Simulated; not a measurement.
**Forms of Zn4Te3O: one energy to predict**

Method: DFT PBE, scalar-relativistic, plane waves, PAW. All cells share a 420 eV cutoff and Γ-centred k meshes spaced at most about 0.3 Å⁻¹ (about 0.25 or finer for metals, 2π included). No spin polarisation.

All energies are static (0 K, no zero-point motion). Rows are sorted by volume; energies count from the lowest form computed. Coordination counts O or Te atoms around Zn (for each partner element, those within 1.25 times its shortest distance or 1.15 times the sum of covalent radii, where it is the nearest in units of that sum or under 1.3; a plus sign parts groups by distance over the sum of covalent radii; a slash parts the counts of unlike sites). The table shows 6 of 7 forms computed.

| row | form | source | atoms | coordination | V (Å³/atom) | gap on mesh (eV) | ΔE (meV/atom) |
| --- | --- | --- | --- | --- | --- | --- | --- |
| 1 | I-42m | invented | 8 | Zn 4 | 24.0 | 0.31 | 2 |
| 2 | P-4m2 | invented | 8 | Zn 2+2/4 | 24.0 | 0.51 | ? |
| 3 | Pmm2 | invented | 8 | Zn 2+2/4 | 24.3 | 0 | 42 |
| 4 | C2 | invented | 8 | Zn 3/4 | 26.0 | 1.08 | 53 |
| 5 | Pm | invented | 8 | Zn 3/4 | 26.0 | 0.76 | 0 |
| 6 | P-43m | invented | 8 | Zn 4 | 36.3 | 1.21 | 124 |

The cell of row 2:

Space group P-4m2 (No. 115). a = 4.147 Å, b = 4.147 Å, c = 11.171 Å, α = 90.00°, β = 90.00°, γ = 90.00°
| atom | site | symmetry | x | y | z |
| --- | --- | --- | --- | --- | --- |
| Zn | 2g | 2mm. | 0.0000 | 0.5000 | 0.0638 |
| Zn | 2g | 2mm. | 0.5000 | 0.0000 | 0.3546 |
| Te | 2f | 2mm. | 0.5000 | 0.5000 | 0.2103 |
| Te | 1d | -4m2 | 0.0000 | 0.0000 | 0.5000 |
| O | 1a | -4m2 | 0.0000 | 0.0000 | 0.0000 |

Question: Estimate the missing energy, and say where the row ranks.

Answer: 68 meV/atom, which puts it above row 4 and below row 6. Counting O or Te atoms around Zn, row 2 has Zn 2+2/4 and the lowest form (row 5) has Zn 3/4.

An observed structure of this formula, if there is one, may be missing.

These runs have no spin–orbit coupling, which can matter for Te. Kohn–Sham gaps at this level usually fall short of measured ones. The missing spin–orbit coupling can work the other way here. The zero gap of Pmm2 may come from the functional, which often closes small gaps. Cells relaxed within their symmetry can be saddle points. Some candidate types were left out of the draw beforehand, so a known form may be missing.
